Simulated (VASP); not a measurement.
## Mg2Sn in VASP 6.6.1, single-point calculation

INCAR

```
SIGMA = 0.02
LREAL = .FALSE.
IMIX = 1
NELM = 74
NSW = 0
IBRION = -1
LCHARG = .FALSE.
BMIX = 0.0001
LASPH = .TRUE.
ENCUT = 520
PREC = Accurate
GGA = PE
NBANDS = 16
ISMEAR = -1
EDIFF = 1E-7
AMIX = 3
ISIF = 2
LWAVE = .FALSE.
```

KPOINTS

```
KPOINTS created by Atomic Simulation Environment
0
Gamma
6 6 6
0 0 0
```

POSCAR

```
Sn Mg
 1.0000000000000000
     0.1006092539000000    3.3791464775000000    3.3791464775000000
     3.3791464775000000    0.1006092539000000    3.3791464775000000
     3.3791464775000000    3.3791464775000000    0.1006092539000000
 Sn  Mg
   1   2
Cartesian
  0.0000000000000000  0.0000000000000000 -0.0000000000000000
  1.6998953510148631  1.6998953510148631  1.6998953510148629
  5.1590068578851360  5.1590068578851360  5.1590068578851369
```

The recommended PBE PAW datasets give the neutral cell 18 valence electrons.

Command

```
mpirun -np 1 vasp_std
```

**Question.** How does this run end, and what does it give?

**Answer.** VASP stopped with an error.

OSZICAR

```
N       E                     dE             d eps       ncg     rms          rms(c)
DAV:   1     0.944992600487E+02    0.94499E+02   -0.84586E+03  1032   0.120E+03
DAV:   2    -0.117442643230E+00   -0.94617E+02   -0.91837E+02  1088   0.295E+02
DAV:   3    -0.743553082864E+01   -0.73181E+01   -0.72914E+01  1352   0.734E+01
DAV:   4    -0.762471823572E+01   -0.18919E+00   -0.18917E+00  1200   0.128E+01
DAV:   5    -0.763324609923E+01   -0.85279E-02   -0.85278E-02  1592   0.242E+00    0.337E+00
DAV:   6    -0.116307307523E+02   -0.39975E+01   -0.17997E+01  1288   0.185E+01    0.945E+00
DAV:   7    -0.953919637499E+02   -0.83761E+02   -0.36431E+02  1200   0.178E+02    0.296E+01
DAV:   8    -0.279064104904E+04   -0.26952E+04   -0.18717E+04  1640   0.591E+02    0.119E+02
DAV:   9    -0.305441952786E+05   -0.27754E+05   -0.14133E+05  1936   0.791E+02    0.401E+02
DAV:  10    -0.159114849853E+06   -0.12857E+06   -0.31763E+05  1680   0.328E+03    0.993E+02
DAV:  11    -0.726718144573E+06   -0.56760E+06   -0.76172E+05  1880   0.424E+03    0.414E+03
```

Standard output (part)

```
POSCAR found type information on POSCAR SnMg
 POSCAR found :  2 types and       3 ions
 LDA part: xc-table for (Slater+PW92), standard interpolation
 POSCAR, INCAR and KPOINTS ok, starting setup
 WAVECAR not read
 entering main loop
|     EEEEEEE  RRRRRR   RRRRRR   OOOOOOO  RRRRRR      ###     ###     ###     |
|     E        R     R  R     R  O     O  R     R     ###     ###     ###     |
|     E        R     R  R     R  O     O  R     R     ###     ###     ###     |
|     EEEEE    RRRRRR   RRRRRR   O     O  RRRRRR       #       #       #      |
|     E        R    R   R    R   O     O  R    R      ###     ###     ###     |
|     EEEEEEE  R     R  R     R  OOOOOOO  R     R     ###     ###     ###     |
|     ERROR FEXCP: supplied Exchange-correletion table                        |
|      is too small, maximal index : 10144                                    |
|       ---->  I REFUSE TO CONTINUE WITH THIS SICK JOB ... BYE!!! <----       |
```

The fault: mixing far too strong.

Cost: the VASP run behind this (3 atoms in its input) lasted 25 s of wall time on one MPI rank of Intel Xeon Platinum 8488C. The host was shared, so the time is rough.
